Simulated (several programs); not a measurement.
**Many methods on one cell: TiS2 (CdI2 type)**

Measured values to be reproduced:
- volume: 19.12 Å³ an atom (from the lattice constants; a, hexagonal cell; a printed reference work on crystal structures and lattice constants of layered hexagonal compounds)

TiS2, CdI2 type, relaxed with r2SCAN+rVV10 in the unnamed code, was computed with several methods. Space group P-3m1 (No. 164), trigonal; conventional cell a = 3.411 Å, c = 5.739 Å, 19.27 Å³ an atom. Ti is surrounded by 6 S at 2.42 Å; S is surrounded by 3 Ti at 2.42 Å. No spin polarisation and no zero-point or thermal motion.

```
Ti S
1.0
     3.41060    0.00000    0.00000
    -1.70530    2.95367    0.00000
     0.00000    0.00000    5.73872
Ti S
1 2
Direct
  0.00000 0.00000 0.00000
  0.33333 0.66667 0.24491
  0.66667 0.33333 0.75509
```

Gaps and times are for a single point on this cell; volume and bulk modulus come from each method's own relaxation or energy curve at fixed shape, which is too stiff where a cell has free coordinates or axes. Times are rough, from shared hosts (Arm Neoverse V2; Intel Xeon Platinum 8259CL CPU @ 2.50GHz). Each method has its own mesh and cell size. A double dagger marks a value from a curve with shape and coordinates held. PM7 (MOPAC), GFN1-xTB (tblite), GFN2-xTB (tblite) treat a cluster of cells at its zone centre, which samples few k points: where these miss a band edge, the gap comes out too large for that reason alone. Gaps from k meshes are read at a limited set of points (mesh, symmetry points, PBE's band edges), so each method's own least gap may be somewhat smaller. xTB and the PM methods were fitted mostly to molecules, and can miss a solid's gap by electronvolts. Minimal bases can be far off for gaps. Times of the plane-wave ladder aren't listed, since it ran on unlike processors and cards. Curves at held shape can't give the bulk modulus of a layered or molecular crystal, so none is listed. d marks a direct gap, i an indirect one (no mark: not told apart).

```
                              method              kind      gap (eV)  own volume (Å³/atom)  bulk modulus (GPa)  atoms computed  processor time
                          PBE-D3(BJ)         semilocal             –                 17.95                   –               3               –
                        r2SCAN+rVV10         semilocal             –                 19.27                   –               3               –
                              PBE-D4         semilocal             –                 18.51                   –               3               –
light PBE (260 eV and a coarse mesh)  light plane-wave  overlap 0.07                     –                   –               3          0.86 s
                                 PBE         semilocal  overlap 0.08                     –                   –               3               –
                   GFN1-xTB (tblite)     tight binding          0.24                18.78‡                   –         cluster               –
                                 LDA         semilocal  overlap 0.18                     –                   –               3               –
                   GFN2-xTB (tblite)     tight binding          0.37                20.98‡                   –         cluster               –
                      PBE/SZV (CP2K)       small basis             0                18.28‡                   –               3               –
                              r2SCAN         semilocal        0.14 i                     –                   –               3               –
                     PBE/DZVP (CP2K)       small basis  overlap 0.10                19.49‡                   –               3               –
              PBE/single zeta (GPAW)       small basis        0.14 i                     –                   –               3               –
                         PM7 (MOPAC)    semi-empirical          4.12                     –                   –         cluster               –
                                PBE0            hybrid        1.25 i                     –                   –               3               –
                               HSE06            hybrid        0.61 i                     –                   –               3               –
```

Against HSE06 (0.61 eV) and with closed or daggered gaps left aside, the nearest gap at the points sampled is that of GFN2-xTB (tblite) (-0.24 eV) and the farthest that of PM7 (MOPAC) (+3.51 eV). HSE06 is only a yardstick of convenience, and nearness to it can be luck.

With PBE the bands overlap or touch, or nearly. Semilocal functionals can close a real gap, so this doesn't show a metal; small gaps of other methods may in turn close between the points read or with spin-orbit coupling, and the solid may be a semimetal.

Comparison with experiment:
- Volume, measured 19.12 Å³ an atom: PBE-D3(BJ) -6.1 %, r2SCAN+rVV10 +0.8 %, PBE-D4 -3.2 %.
The calculations are for a static lattice; samples hold vibrations, temperature and, in optical gaps, excitons. A measured value is shown where most reports agree with it, and only for the quantities listed.
